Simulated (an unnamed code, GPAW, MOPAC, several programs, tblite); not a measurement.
ZrO2 (1T monolayer) from semi-empirical methods to plane-wave DFT

A free-standing 1T monolayer of ZrO2, relaxed with r2SCAN in the unnamed code, was computed with several methods. In-plane lattice: a = 3.266 Å, b = 3.266 Å, γ = 120.0°; thickness between the outer nuclei 1.91 Å. Zr has 6 O at 2.11 Å; O has 3 Zr at 2.11 Å. No spin polarisation. The prototype was imposed, so other structures may be more stable.

```
Zr O
1.0
     3.26611    0.00000    0.00000
    -1.63305    2.82853    0.00000
     0.00000    0.00000   29.28267
Zr O
1 2
Cartesian
  0.0000 0.0000 9.0000
  0.0000 1.8857 9.9548
  1.6331 0.9428 8.0452
```
The sheet repeats along a and b alone.

Gaps and times are for a single point on this cell. Times are rough, from shared hosts (Arm Neoverse V1), and each method has its own mesh and cell size. PM6 (MOPAC), PM7 (MOPAC), GFN1-xTB (tblite), GFN2-xTB (tblite) treat a cluster of cells at its zone centre, which samples few k points: where these miss a band edge, the gap comes out too large for that reason alone. Gaps from k meshes are read at a limited set of points (mesh, symmetry points, PBE's band edges), so each method's own least gap may be somewhat smaller. xTB and the PM methods were fitted mostly to molecules, and can miss a solid's gap by electronvolts. Minimal bases can be far off for gaps. GLLB-SC's gap includes the derivative discontinuity. d marks a direct gap, i an indirect one (no mark: not told apart).

| method | kind | gap (eV) | atoms computed | processor time |
| --- | --- | --- | --- | --- |
| PM7 (MOPAC) | semi-empirical | 10.16 | 27 | – |
| GFN1-xTB (tblite) | tight binding | 2.69 | 27 | – |
| GFN2-xTB (tblite) | tight binding | 3.12 | 27 | – |
| PM6 (MOPAC) | semi-empirical | 6.98 | 27 | – |
| light PBE (260 eV and a coarse mesh) | light plane-wave | 4.44 i | 3 | 2.2 s |
| PBE | semilocal | 4.46 i | 3 | 7.2 s |
| PBE/single zeta (GPAW) | small basis | 3.75 i | 3 | – |
| r2SCAN | semilocal | 4.98 i | 3 | 21 s |
| GLLB-SC (GPAW) | model potential | 7.69 | 3 | – |

Against r2SCAN (4.98 eV) and with closed or daggered gaps left aside, the nearest gap at the points sampled is that of PBE (-0.52 eV) and the farthest that of PM7 (MOPAC) (+5.18 eV). r2SCAN is only a yardstick of convenience: semilocal gaps usually lie below measured ones, which GLLB-SC and hybrids aim to mend.
